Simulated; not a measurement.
Theory: DFT PBE, scalar-relativistic, plane waves, PAW. Settings: cutoff 420 eV, Γ-centred meshes spaced at most about 0.3 Å⁻¹, and about 0.25 Å⁻¹ or finer for metals (2π included), Gaussian smearing. Spin is collinear in cells that carry moments; the others ran without spin or lost their moments.

These are static total energies at zero pressure.

Two relaxed structures of In₂WSe₃:

A. (parallel moments up to 0.9 μB)

```
In Se W
1.0
     7.64638    0.00000    0.00000
    -3.82319    6.62196    0.00000
     0.00000    0.00000    6.23248
In Se W
4 6 2
Direct
  0.33333 0.66667 0.00000
  0.33333 0.66667 0.50000
  0.66667 0.33333 0.50000
  0.66667 0.33333 0.00000
  0.72925 0.00000 0.75000
  0.00000 0.27075 0.25000
  0.27075 0.00000 0.25000
  0.72925 0.72925 0.25000
  0.27075 0.27075 0.75000
  0.00000 0.72925 0.75000
  0.00000 0.00000 0.00000
  0.00000 0.00000 0.50000
```

B. (no moments)

```
In W Se
1.0
     6.51203    0.00000    0.00000
     0.00000    3.58195    0.00000
    -0.68768    0.00000    6.85563
In W Se
2 1 3
Direct
  0.69510 0.50000 0.51861
  0.78839 0.00000 0.05710
  0.45722 0.50000 0.14825
  0.39624 0.50000 0.81219
  0.22525 0.00000 0.25563
  0.93781 0.00000 0.70821
```

Question: Which is lower in energy, and by how much?

Answer: A is lower, by 55 meV/atom. A has In and W ordered on nickel arsenide sites, space group P6_3/mcm (No. 193), 26.3 Å³/atom and no gap on its mesh; B has space group Pm (No. 6), 26.7 Å³/atom and a gap of 0.21 eV. Counting Se atoms around In and W (those within 1.25 times the shortest such distance or 1.15 times the sum of covalent radii; a plus sign parts nearer from farther groups; the shortest distance is added where it is long for a bond; a slash parts the counts of unlike sites), A has In 6 from 3.2 Å, W 6 and B has In 1+1/2+1, W 3. Their magnetic states differ too, which can make part of the margin. Both come from invented guesses. The lowest form computed isn't among them: it has space group P-6m2 (No. 187), 27.1 Å³/atom and lies 102 meV/atom below the best shown.

Spin–orbit coupling, which can matter for W, is left out. Kohn–Sham gaps at this level usually fall short of measured ones. The magnetic state reached may not be the lowest. Cells relaxed within their symmetry can be saddle points. Some structure types and database cells were kept out of the candidates from the start, so a known form may be missing.
